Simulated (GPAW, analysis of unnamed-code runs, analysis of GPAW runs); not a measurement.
# Reproducing a measured charge-transition level: Cd vacancy in CdTe (GPAW)

Subject: Cd vacancy in CdTe. Wanted: its charge-transition level, in one set-up (PBE, plane waves 500 eV, 32-site cell, PBE lattice, k: the single point 1/4 1/4 1/4 then 2x2x2 shifted, dielectric constants 7.1 and 10.2 (handbook)). The model is a cell of 32 host atoms with 1 Cd taken out. The level is the Fermi energy at which two charge states have equal formation energy, after a correction for the images of the charge. A local or semilocal functional is the cheapest first rung.

**The experiment.** (-1/-2) level above the valence-band top (the two values quoted disagree): 0.23 eV, by admittance spectroscopy (quoted in “First-principles calculation of band offsets, optical bowings, and defects in CdS, CdSe, CdTe, and their alloys”, 2000, Su-Huai Wei, S. B. Zhang, and Alex Zunger, quoting earlier work (1998)). The calculation is set beside it at the end.

Program: GPAW 26.7.0. Level of theory: GPAW plane-wave PAW DFT, PBE; relaxation of all atoms of a defect supercell. Results are calculated unless marked as measured.

## (1) Set-up

The cell holds 31 atoms: 15 Cd and 16 Te. Its edges and angles: a = 11.430 Å, b = 11.430 Å, c = 11.430 Å, α = 109.5°, β = 109.5°, γ = 109.5°. It derives from CdTe (space group F-43m). Nearest the centre at fractional (0.250, 0.500, 0.250): Te27 at 2.80 Å, Te21 at 2.82 Å, Te22 at 2.85 Å, Te18 at 2.85 Å, Cd10 at 4.57 Å, Cd3 at 4.58 Å, Cd8 at 4.59 Å, Cd4 at 4.61 Å. The cell carries charge −1.

The host's primitive cell comes from a first run (GPAW plane-wave PAW DFT, PBE; relaxation of cell and atoms of a defect-free cell): vectors of 4.666, 4.666 and 4.666 Å. That is 35.92 Å³ an atom, 5.6 % over the diffraction cell's volume. The supercell is built on it.

## (2) Relaxation, charge −1

Every later number rests on the structure around the defect, so the atoms are relaxed at the host's lattice first.

File run.py:

```python
import numpy as np
from ase.io import read, write
from ase.parallel import parprint, world
from gpaw import GPAW, PW
from ase.optimize import BFGS

atoms = read('POSCAR')
magmoms = np.zeros(len(atoms))
magmoms[[17, 26, 21, 20]] = 1 / 4
atoms.set_initial_magnetic_moments(magmoms)
calc = GPAW(mode=PW(500),
            xc='PBE',
            kpts=[[0.25, 0.25, 0.25]],
            charge=-1,
            occupations={'name': 'fermi-dirac', 'width': 0.01, 'fixmagmom': True},
            nbands=147,
            convergence={'density': 1e-05, 'forces': 0.001},
            maxiter=150,
            symmetry='off',
            txt='gpaw.txt')
atoms.calc = calc
opt = BFGS(atoms, trajectory='relax.traj', logfile='-')
done = opt.run(fmax=0.02, steps=80)
parprint('Converged:', done)
energy = atoms.get_potential_energy()
forces = atoms.get_forces()
parprint(f'Energy: {energy:.6f} eV, largest force {np.linalg.norm(forces, axis=1).max():.4f} eV/A')
calc.write('gs.gpw')
write('final.xyz', atoms)
parprint('Moments:', atoms.get_magnetic_moments().round(3))
for s in range(calc.get_number_of_spins()):
    parprint('Levels (eV), spin', s, calc.get_eigenvalues(kpt=0, spin=s)[-16:].round(3))
```

File POSCAR:

```
Cd Te
 1.0000000000000000
    -6.5990413770391516    6.5990413770391507   -6.5990413770391507
     6.5990413770391507    6.5990413770391507    6.5990413770391507
     6.5990413770391507   -6.5990413770391516   -6.5990413770391516
 Cd  Te 
  15  16
Direct
 -0.0084239671632809  0.0006163651934142 -0.0055203411807997
  0.0024077060857631  0.2501027022902685  0.7423749748730499
  0.0025354633235802  0.5024054290213691  0.4932143616885801
  0.0079171239943666  0.7513298050204029  0.2477329865473636
  0.2455145777390415  0.0017325178993780  0.7560884871160667
  0.2401408200154226  0.2484200233324288  0.4975171727332056
  0.2538303910957957  0.7594695075261301  0.0084379208930719
  0.4959079415695953 -0.0085929886096433  0.4905484732683081
  0.5042766136215164  0.2577252093018045  0.2479502544739940
  0.4931133342243792  0.5008462568877721  0.0033317640150269
  0.5010292844126510  0.7596531629993830  0.7548278457646044
  0.7464718944885523  0.0045720567715596  0.2560542171719906
  0.7523475145275642  0.2599427192418555  0.0062228479858850
  0.7423598213644542  0.4914671225190141  0.7488383545776446
  0.7491969809351148  0.7465126081811921  0.5067948584618640
  0.0025267280718162  0.0045012455197538  0.7444073068698011
  0.0095086750555101  0.2505271530931896  0.5039656036707832
  0.0069299283149937  0.5070053400097813  0.2604232841194580
  0.0059524257288707  0.7602435397025096  0.0029535980321289
  0.2546093519450779  0.0081999258470749  0.4986582951424872
  0.2597586472742050  0.2582728698821327  0.2543309262344051
  0.2546237668798625  0.4940344713948145  0.0007315250016151
  0.2470393314364177  0.7396343060145143  0.7448340688269015
  0.4978894471430899  0.0031916491222845  0.2427746501917956
  0.5036805574557793  0.2518508272197424  0.0100604815206132
  0.5005478189110762  0.5051846271459584  0.7593208948794369
  0.4963203187931546  0.7491327170689870  0.4903187124026010
  0.7544332086873428  0.0033306695570201 -0.0053075818553309
  0.7467410231232893  0.2445386587534847  0.7395823832904145
  0.7441326686724743  0.4980301766598486  0.4901233959626262
  0.7498500124759021  0.7442019249622150  0.2549032171249951
```

The run is started by

```
$ OMP_NUM_THREADS=1 mpirun -n 4 gpaw python run.py > stdout
```

What it wrote:

```text
__  _  _
 | _ |_)|_||  |
 |__||  | ||/\| - 26.7.0

Input parameters:
  mode=PW(ecut=500.0),
  charge=-1,
  convergence={'density': 1e-05, 'forces': 0.001},
  kpts=KPoints(kpts=array([[0.25, 0.25, 0.25]])),
  maxiter=150,
  nbands=147,
  occupations=Occupations(name='fermi-dirac', width=0.01, fixmagmom=True),
  symmetry=Symmetry(point_group=False, time_reversal=False),
  xc=XC(name='PBE')

Diagonalizing LCAO Hamiltonian
Converting LCAO to pw mode

                                     Te

                                  Cd

                                        Cd
                             Te
                          Cd
                               Te  Te
                                     Te
                     TCd              Cd
                  Cd              Cd
                        Cd Te              Te
                                        Cd
             Te              TCd Te
                   Te
                                   TCd
                Cd       Te     Cd

                      Cd       Te
                           Te
                            Cd

Atoms  # Å, Bohr magnetons
|    | symbol |         x |         y |         z |    initial magnetic moments |
|----|--------|-----------|-----------|-----------|-----------------------------|
|  0 |     Cd |  0.023229 | -0.015094 |  0.096086 | ( 0.0000,  0.0000,  0.0000) |
|  1 |     Cd |  6.533513 | -3.232637 | -3.264414 | ( 0.0000,  0.0000,  0.0000) |
|  2 |     Cd |  6.553405 |  0.077384 |  0.043921 | ( 0.0000,  0.0000,  0.0000) |
|  3 |     Cd |  6.540611 |  3.375502 |  3.271011 | ( 0.0000,  0.0000,  0.0000) |
|  4 |     Cd |  3.380731 | -3.357865 | -6.598187 | ( 0.0000,  0.0000,  0.0000) |
|  5 |     Cd |  3.337771 | -0.059103 | -3.228502 | ( 0.0000,  0.0000,  0.0000) |
|  6 |     Cd |  3.392416 |  6.631126 |  3.281051 | ( 0.0000,  0.0000,  0.0000) |
|  7 |     Cd | -0.092073 | -0.021338 | -6.566372 | ( 0.0000,  0.0000,  0.0000) |
|  8 |     Cd |  0.009231 |  3.392248 | -3.263237 | ( 0.0000,  0.0000,  0.0000) |
|  9 |     Cd |  0.073016 |  6.537194 |  0.029043 | ( 0.0000,  0.0000,  0.0000) |
| 10 |     Cd |  6.687810 |  3.338155 | -3.274471 | ( 0.0000,  0.0000,  0.0000) |
| 11 |     Cd | -3.206115 |  3.266458 | -6.585540 | ( 0.0000,  0.0000,  0.0000) |
| 12 |     Cd | -3.208335 |  6.639080 | -3.290464 | ( 0.0000,  0.0000,  0.0000) |
| 13 |     Cd |  3.285964 |  3.200460 | -6.597267 | ( 0.0000,  0.0000,  0.0000) |
| 14 |     Cd |  3.326646 |  6.525889 | -3.362075 | ( 0.0000,  0.0000,  0.0000) |
| 15 |     Te |  4.925405 | -4.865997 | -4.899345 | ( 0.0000,  0.0000,  0.0000) |
| 16 |     Te |  4.916181 | -1.609703 | -1.735199 | ( 0.0000,  0.0000,  0.0000) |
| 17 |     Te |  5.018562 |  1.672936 |  1.581474 | ( 0.0000,  0.0000,  0.2500) |
| 18 |     Te |  4.997089 |  5.036668 |  4.958107 | ( 0.0000,  0.0000,  0.0000) |
| 19 |     Te |  1.664601 | -1.556377 | -4.916733 | ( 0.0000,  0.0000,  0.0000) |
| 20 |     Te |  1.668536 |  1.740171 | -1.688145 | ( 0.0000,  0.0000,  0.2500) |
| 21 |     Te |  1.584709 |  4.935599 |  1.575054 | ( 0.0000,  0.0000,  0.2500) |
| 22 |     Te |  8.165845 |  1.595909 | -1.664536 | ( 0.0000,  0.0000,  0.0000) |
| 23 |     Te | -1.662451 |  1.704575 | -4.866611 | ( 0.0000,  0.0000,  0.0000) |
| 24 |     Te | -1.595445 |  4.919393 | -1.728224 | ( 0.0000,  0.0000,  0.0000) |
| 25 |     Te |  5.041388 |  1.626080 | -4.980192 | ( 0.0000,  0.0000,  0.0000) |
| 26 |     Te |  4.903953 |  4.983163 | -1.567314 | ( 0.0000,  0.0000,  0.2500) |
| 27 |     Te | -4.991582 |  5.035540 | -4.921532 | ( 0.0000,  0.0000,  0.0000) |
| 28 |     Te |  1.566481 |  1.660961 | -8.194589 | ( 0.0000,  0.0000,  0.0000) |
| 29 |     Te |  1.610304 |  4.962739 | -4.858385 | ( 0.0000,  0.0000,  0.0000) |
| 30 |     Te |  1.644845 |  8.177194 | -1.719389 | ( 0.0000,  0.0000,  0.0000) |

Unit cell  # Å
| periodic |         x |         y |         z |   lengths |     angles |
|----------|-----------|-----------|-----------|-----------|------------|
|      yes | -6.599041 |  6.599041 | -6.599041 | 11.429875 | 109.471221 |
|      yes |  6.599041 |  6.599041 |  6.599041 | 11.429875 | 109.471221 |
|      yes |  6.599041 | -6.599041 | -6.599041 | 11.429875 | 109.471221 |

Number of symmetries: 1
Symmetry operations  # r_c * U_cc + t_c -> r_c
|   | kind |            matrix            |
|---|------|------------------------------|
| 0 |  E   |  1, 0, 0,  0, 1, 0,  0, 0, 1 |

BZ-sampling:
  Number of BZ points: 1
  Number of IBZ points: 1

K-points  # in reciprocal-cell coordinates
|   |                                coordinates |     weight |
|---|--------------------------------------------|------------|
| 0 | (  0.25000000,   0.25000000,   0.25000000) | 1.00000000 |

Plane wave coefficients: 29240
Cutoff: 500.0 eV

Spin-components: 2 (collinear spins)
Bands:           147
Projectors:      170
Spin-degeneracy: 1
Datatype:        complex128

Density:
  Valence electrons: 276.0
  Components: 2
  Grid points: [60 60 60]
  Charge: -1.0  # |e|

Potential:
  Grid points: [60 60 60]

species:
  Cd:
    name:    Cadmium
    Z:       48.0
    valence: 12
    core:    36
    charge:  0.0  # [|e|]
    compensation charges:
      type: gauss
      rc: 0.38  # [Å]
      lmax: 2
    cutoffs:
      filter: 2.12  # [Å]
      core: 2.62  # [Å]
    projectors
    | kind |    occ | energy [eV] | rcut [Å] |
    |------|--------|-------------|----------|
    |   5s |  2.000 |      -5.655 |    1.191 |
    |   5p |  0.000 |      -1.186 |    1.228 |
    |   4d | 10.000 |     -11.739 |    1.164 |
    |    s |        |      21.556 |    1.191 |
    |    p |        |      26.026 |    1.228 |
    |    d |        |      15.473 |    1.164 |

    Using partial waves for Cd as LCAO basis

  Te:
    name:    Tellurium
    Z:       52.0
    valence: 6
    core:    46
    charge:  0.0  # [|e|]
    compensation charges:
      type: gauss
      rc: 0.36  # [Å]
      lmax: 2
    cutoffs:
      filter: 2.09  # [Å]
      core: 3.17  # [Å]
    projectors
    | kind |    occ | energy [eV] | rcut [Å] |
    |------|--------|-------------|----------|
    |   5s |  2.000 |     -15.089 |    1.180 |
    |   5p |  4.000 |      -5.955 |    1.196 |
    |    s |        |      12.123 |    1.180 |
    |    p |        |      21.256 |    1.196 |
    |    d |        |       0.000 |    1.238 |

    Using partial waves for Te as LCAO basis

Reference energy: -5239247.709988  # eV

eigensolver:
  PPCG
  Converge bands: occupied
  niter=2

density mixing:
  MSR1-Mixer
  Pratt-step length: 0.05
  Maximum mixing coefficient: 0.75
  Old densities: 10
[...]
|iter:   5| |  -73.901432c| -6.97 | -4.13 |      |  +1.0000|
|iter:   6| |  -73.901442c| -7.58c| -4.30 |      |  +1.0000|
|iter:   7| |  -73.901433c| -8.04c| -4.34 |      |  +1.0000|
|iter:   8| |  -73.901433c| -7.91c| -4.63 |      |  +1.0000|
|iter:   9| |  -73.901433c| -8.00c| -4.49 |      |  +1.0000|
|iter:  10| |  -73.901434c| -8.41c| -5.12c|-1.75 |  +1.0000|
|iter:  11| |  -73.901433c| -8.69c| -5.28c|-3.23c|  +1.0000|

Converged in 11 steps
SCF loop duration: 62.132 s (5.648 s/step)
Energy contributions relative to reference atoms: (reference = -5239247.709988)

Energy contributions:
  Kinetic:         265.125006
  Coulomb:        -239.426355
  Zero:              4.219804
  External:          0.000000
  Xc:             -103.810518
  Entropy:          -0.018742
  Spinorbit:         0.000000
  ----------------------------
  Free energy:     -73.910804
  Extrapolated:    -73.901433

dipole moment: (-101.230536, -98.727234, 112.558716)  # |e|*Ang

Total magnetic moment: (0.000000, 0.000000, 1.000000)

Local magnetic moments
|        x |        y |        z |
|----------|----------|----------|
[...]
Fermi levels: 3.829, 2.840
Eigenvalues  # (at kpt = [0.250, 0.250, 0.250])
| band index |      eig [eV] | occ [0-1] |      eig [eV] | occ [0-1] |
|------------|---------------|-----------|---------------|-----------|
[...]
|        ... |               |           |               |           |
[...]
Gap: 2.024 eV
Transition (v -> c):
  (s=1, k=0, n=138, [0.25, 0.25, 0.25]) -> (s=0, k=0, n=139, [0.25, 0.25, 0.25])
No difference between direct/indirect transitions

Forces  # eV/Ang
|        x |        y |        z |
|----------|----------|----------|
[...]
Te
                                   Cd

                                         Cd
                              Te
                           Cd
                                Te Te

                      Te             Te
                   Cd  Cd          Cd Cd
                            Te              Te
                         Cd              Cd
              Te              Te Te
                              Cd
                   Te               Te
                Cd               Cd  Cd
                         Te
                      Cd
                           Te  Te
                            Cd

Atoms  # Å, Bohr magnetons
|    | symbol |         x |         y |         z |    initial magnetic moments |
|----|--------|-----------|-----------|-----------|-----------------------------|
[...]
|  7 |     Cd | -0.056709 | -0.038467 | -6.672511 | ( 0.0000,  0.0000,  0.0030) |
|  8 |     Cd |  0.047036 |  3.243823 | -3.252866 | ( 0.0000,  0.0000,  0.0030) |
|  9 |     Cd |  0.063824 |  6.558369 |  0.084335 | ( 0.0000,  0.0000,  0.0030) |
| 10 |     Cd |  6.569325 |  3.407757 | -3.245123 | ( 0.0000,  0.0000,  0.0026) |
| 11 |     Cd | -3.300511 |  3.303776 | -6.593777 | ( 0.0000,  0.0000,  0.0014) |
| 12 |     Cd | -3.204650 |  6.672650 | -3.335990 | ( 0.0000,  0.0000,  0.0026) |
| 13 |     Cd |  3.309514 |  3.294369 | -6.594968 | ( 0.0000,  0.0000,  0.0016) |
| 14 |     Cd |  3.396985 |  6.554518 | -3.257016 | ( 0.0000,  0.0000,  0.0026) |
[...]
| 23 |     Te | -1.651881 |  1.640611 | -4.938801 | ( 0.0000,  0.0000,  0.0151) |
| 24 |     Te | -1.624646 |  4.964420 | -1.640933 | ( 0.0000,  0.0000,  0.0121) |
| 25 |     Te |  4.973166 |  1.664492 | -4.923665 | ( 0.0000,  0.0000,  0.0137) |
| 26 |     Te |  4.840833 |  4.845762 | -1.536493 | ( 0.0000,  0.0000,  0.0616) |
| 27 |     Te | -4.932613 |  4.989336 | -4.940699 | ( 0.0000,  0.0000,  0.0112) |
| 28 |     Te |  1.646358 |  1.659436 | -8.258642 | ( 0.0000,  0.0000,  0.0122) |
| 29 |     Te |  1.659600 |  4.957884 | -4.930345 | ( 0.0000,  0.0000,  0.0127) |
| 30 |     Te |  1.660769 |  8.232513 | -1.651202 | ( 0.0000,  0.0000,  0.0132) |

Unit cell  # Å
| periodic |         x |         y |         z |   lengths |     angles |
|----------|-----------|-----------|-----------|-----------|------------|
|      yes | -6.599041 |  6.599041 | -6.599041 | 11.429875 | 109.471221 |
|      yes |  6.599041 |  6.599041 |  6.599041 | 11.429875 | 109.471221 |
|      yes |  6.599041 | -6.599041 | -6.599041 | 11.429875 | 109.471221 |

Initialization done in: 2.235 s

convergence criteria:
- Maximum integral of absolute [dens]ity change: 1e-05 electrons / valence electron
- Maximum change in the atomic [forces] across last 2 cycles: 0.001 eV/Ang OR
Maximum error relative to the maximum force is below inf
- Maximum [total energy] change in last 3 cyles: 0.0005 eV / valence electron
- Maximum integral of absolute [eigenst]ate change: 4e-08 eV^2 / valence electron
maximum number of iterations: 150

SCF iterations
|iter     | |      energy | eigst |  dens |force |  magmom |
|---------|-|-------------|-------|-------|------|---------|
|iter:   1| |  -73.901949c| -4.41 |       |      |  +1.0000|
|iter:   2| |  -73.901874c| -6.03 | -3.40 |      |  +1.0000|
|iter:   3| |  -73.901799c| -6.36 | -3.62 |      |  +1.0000|
|iter:   4| |  -73.901765c| -6.07 | -3.79 |      |  +1.0000|
|iter:   5| |  -73.901759c| -6.63 | -4.05 |      |  +1.0000|
|iter:   6| |  -73.901763c| -7.32 | -4.16 |      |  +1.0000|
|iter:   7| |  -73.901752c| -7.81c| -4.36 |      |  +1.0000|
|iter:   8| |  -73.901757c| -7.86c| -4.40 |      |  +1.0000|
|iter:   9| |  -73.901759c| -8.11c| -4.74 |      |  +1.0000|
|iter:  10| |  -73.901757c| -8.12c| -4.55 |      |  +1.0000|
|iter:  11| |  -73.901756c| -8.51c| -5.20c|-1.76 |  +1.0000|
|iter:  12| |  -73.901756c| -8.81c| -5.34c|-3.34c|  +1.0000|

Converged in 12 steps
SCF loop duration: 65.726 s (5.477 s/step)
Energy contributions relative to reference atoms: (reference = -5239247.709988)

Energy contributions:
  Kinetic:         265.099439
  Coulomb:        -239.405815
  Zero:              4.219770
  External:          0.000000
  Xc:             -103.805769
  Entropy:          -0.018765
  Spinorbit:         0.000000
  ----------------------------
  Free energy:     -73.911139
  Extrapolated:    -73.901756

dipole moment: (-101.162417, -98.648817, 112.615269)  # |e|*Ang

Total magnetic moment: (0.000000, 0.000000, 1.000000)

Local magnetic moments
|        x |        y |        z |
|----------|----------|----------|
[...]
Fermi levels: 3.829, 2.839
Eigenvalues  # (at kpt = [0.250, 0.250, 0.250])
| band index |      eig [eV] | occ [0-1] |      eig [eV] | occ [0-1] |
|------------|---------------|-----------|---------------|-----------|
[...]
|        ... |               |           |               |           |
[...]
|        139 |         4.861 |     0.000 |         4.877 |     0.000 |
|        140 |         4.866 |     0.000 |         4.881 |     0.000 |
|        141 |         4.870 |     0.000 |         4.885 |     0.000 |
|        142 |         5.110 |     0.000 |         5.128 |     0.000 |
|        143 |         5.751 |     0.000 |         5.767 |     0.000 |
|        144 |         5.761 |     0.000 |         5.777 |     0.000 |
|        145 |         5.847 |     0.000 |         5.859 |     0.000 |
|        146 |         5.853 |     0.000 |         5.864 |     0.000 |

Gap: 2.025 eV
Transition (v -> c):
  (s=1, k=0, n=138, [0.25, 0.25, 0.25]) -> (s=0, k=0, n=139, [0.25, 0.25, 0.25])
No difference between direct/indirect transitions

Forces  # eV/Ang
|        x |        y |        z |
|----------|----------|----------|
[...]
|  0.00642 |  0.00208 | -0.00496 |  # Te  23
| -0.00684 | -0.00125 |  0.00146 |  # Te  24
| -0.01099 |  0.00120 | -0.00185 |  # Te  25
|  0.00870 | -0.00065 | -0.00927 |  # Te  26
|  0.00386 | -0.00805 | -0.00062 |  # Te  27
|  0.00577 |  0.00029 |  0.00020 |  # Te  28
| -0.00105 |  0.00188 | -0.00866 |  # Te  29
|  0.00164 |  0.01009 |  0.00624 |  # Te  30

# Writing to gs.gpw (mode='')
```

The job ended after 33 min (4 MPI ranks of Arm Neoverse V2, shared host; peak memory 2.5 GiB).

[end of part 1 of 4]

[Logs are printed without paths, hosts, clocks, repeated set-up lines and the standing remarks that a program may print on its own settings, such as how far it seeks lower states.]

[Hosts, paths, dates, database ids (printed as entryN), source tags and the programs' standing remarks are cut or masked in the printed files.]

[For some hosts the program warned that the k-mesh of the response run may be too coarse for force constants and the static dielectric constant; such warnings are not shown here.]
